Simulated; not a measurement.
CdGa2Se4, a known structure type with other elements, at an estimated volume

```
Ga Cd Se
1.0
     0.00000    5.85447    0.00000
     5.85447    0.00000    0.00000
     2.92724    2.92724   -5.28855
Ga Cd Se
2 1 4
Direct
  0.50000 0.50000 0.00000
  0.75000 0.25000 0.50000
  0.00000 0.00000 0.00000
  0.40000 0.41000 0.72000
  0.59000 0.12000 0.28000
  0.88000 0.87000 0.72000
  0.13000 0.60000 0.28000
```

Method: PBE, no spin polarisation; PAW, plane waves to 420 eV, 5×5×5 Γ-centred mesh, fermi-dirac occupations (width 0.1 eV), atoms fixed.

(1) Which orbitals make up the band edges?

(2) What is the formation energy?

(3) How is the charge shared?

(4) Is there a gap, and of what kind?

(5) What does the stress say?

Origin: a known structure type with other elements, at an estimated volume, so it need not be a known compound.

## Answers

(1) Within 0.7 eV of the edges, the states project mainly on Se p (91 %) below the gap and on Se p (33 %), Cd s (24 %) and Ga s (24 %) above it.

(2) -0.62 eV an atom against the elements' usual phases (free molecules for gases, crystals otherwise, with no correction for O₂ or N₂), so it is bound against them; other compounds may still compete. Relaxing would lower it.

(3) Bader charges in e: Cd +0.71, Ga +0.98, Se -0.67. In the mean Ga gives up most and Se takes most.

(4) The gap is 1.44 eV, direct at the points sampled.

(5) The pressure is 2.1 GPa (compression positive), so with the atoms held at these fractions the cell would first expand.

Cost: the run behind this (7 atoms in its input) took 3.2 min on one thread (processor not recorded). The program was a development build.
